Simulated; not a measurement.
# FeP, a slab in vacuum

```
Fe P
1.0
     6.84734    0.00000    0.00000
     1.51266   -5.74683    0.00000
     0.00000    0.00000   13.43184
Fe P
8 8
Direct
  0.18279 0.95510 0.03050
  0.97570 0.74931 0.22683
  0.61549 0.33292 0.13506
  0.40234 0.09952 0.30006
  0.13537 0.32876 0.14502
  0.96754 0.10464 0.33133
  0.74548 0.91270 0.04433
  0.58354 0.67150 0.23600
  0.47330 0.00739 0.12487
  0.25957 0.79222 0.31077
  0.92665 0.10985 0.16202
  0.77187 0.86291 0.35476
  0.78917 0.57088 0.09971
  0.63844 0.33073 0.28325
  0.28173 0.67965 0.13437
  0.13032 0.39357 0.32034
```

Level: r2SCAN, no spin polarisation; 500 eV; 3×3×1 (shifted by 0.5, 0.5, 0 steps) mesh; fermi-dirac occupations (width 0.1 eV); the program, fixed geometry.

**Formation energy.** 0.62 eV an atom against the elements' usual phases (free molecules for gases, crystals otherwise, with no correction for O₂ or N₂), so at this geometry it isn't bound against them. Relaxing would lower it.
**Forces.** The largest is on P14: 3.75 eV/Å, components (0.26, 2.08, 3.12). It makes 147° with the line to a nearest neighbour, Fe3 at 2.00 Å, pointing away from it.
**At the Fermi level.** It is a metal on this mesh, though the bands barely overlap, with about 22 states/eV a cell as the mean within 0.25 eV of the Fermi level, mostly Fe d (82 %).
**Charges.** Bader charges in e: Fe +0.26 to +0.46, P -0.53 to -0.14. In the mean Fe gives up most and P takes most.

Origin: a slab in vacuum, so it need not be a known compound. Caveats: the exchange-correlation potential is rough where the density is thin; no spin polarisation, so a magnetic state may lie lower; the k mesh is coarse if the cell is a metal; atoms or cell far from equilibrium; stress is the mean over slab and vacuum.

Cost: the run behind this (16 atoms in its input) took 5.1 min on 2 threads (processor not recorded). The program was a development build.
